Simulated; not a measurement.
# YSi in the CrB-type structure

The computed numbers are results of PBE, scalar-relativistic (no spin polarisation) in a plane-wave PAW code at 420 eV, Γ-centred 10×10×8 mesh, 0.05 eV Gaussian smearing. The datasets are the program's generated set soft_2.

```xyz
4
Lattice="2.1408 -5.2861 0.0000 2.1408 5.2861 0.0000 0.0000 0.0000 3.8331" Properties=species:S:1:pos:R:3 pbc="T T T"
Y     2.1408   -3.7996    0.9583
Y     2.1408    3.7996    2.8749
Si    2.1408   -0.8029    0.9583
Si    2.1408    0.8029    2.8749
```

The start was a prototype's sites filled with these elements, not a measured cell.

The run above is the reference. The same cell was run again with other input settings; several of them aren't fit for production, so the rows show the settings' effect and aren't properties of the material.

| keys changed | outcome | ΔE (meV/atom) | P (GPa) | gap on the mesh (eV) | cell moment (μB) | largest force component (eV/Å) | SCF iterations | rough core-seconds | new warnings |
| --- | --- | --- | --- | --- | --- | --- | --- | --- | --- |
| none (reference) | converged | 0.0 | 0.0 | metal | – | 0.000 | – | – | – |
| scf.initial_density.chi_scale: 0.0; hamiltonian.xc: "pbe" → "rpbe" | converged | – | 1.9 | metal | – | 0.021 | 7 | 12 | – |
| basis.ecutwfc: 420 → "29.4 Ry"; hamiltonian.dispersion: "d3bjatm" | converged | – | -2.6 | metal | – | 0.009 | 6 | 11 | cutoff below recommended |
| hamiltonian.xc: "pbe" → "revpbe"; kpoints.mp_grid.grid: [10, 10, 8] → [8, 8, 6] | converged | – | 1.5 | metal | – | 0.053 | 6 | 6 | – |
| basis.ecutwfc: 420 → "700 eV"; basis.xc_grid: 4 | converged | -0.2 | 0.0 | metal | – | 0.001 | 6 | 30 | – |
| crystal.symmetry: {"detect": false}; hamiltonian.dispersion: "d3bj" | converged | – | -3.0 | metal | – | 0.008 | 6 | 50 | – |
| scf.mixing.preconditioner: "ldos"; scf.initial_density.chi_scale: 0.1 | converged | 0.0 | 0.0 | metal | – | 0.000 | 8 | 15 | – |
| scf.algorithm: "direct_min" | converged | 0.0 | 0.0 | metal | – | 0.000 | 6 | 40 | – |

ΔE is the energy with the smearing extrapolated to zero. It is left out where the change alters the Hamiltonian or the spin treatment. The varied runs start from atomic densities (corrected by the program's trained start where that serves), with the default search for lower states unless a row changes it.

(1) What happens with these changes: kpoints.mp_grid.grid: [10, 10, 8] → [5, 5, 4]?

Answer:

(1) outcome converged, ΔE (meV/atom) -12.0, P (GPa) 0.0, gap on the mesh (eV) metal, largest force component (eV/Å) 0.072, SCF iterations 6, rough core-seconds 2.3.

Changing scf.algorithm only steers the path to self-consistency, so the energy stays within 0.5 meV/atom.

The pair part of a dispersion correction pulls inward (a three-body part mostly pushes out), and in metals and ionic crystals with large ions it often overbinds.

1 further run (cut off, refused for memory, with changed atoms or starts, or in doubt) is left out.

Hardware used for the timed runs behind this: 2 threads of Arm Neoverse V2. The hosts were shared, and the program was a development build.
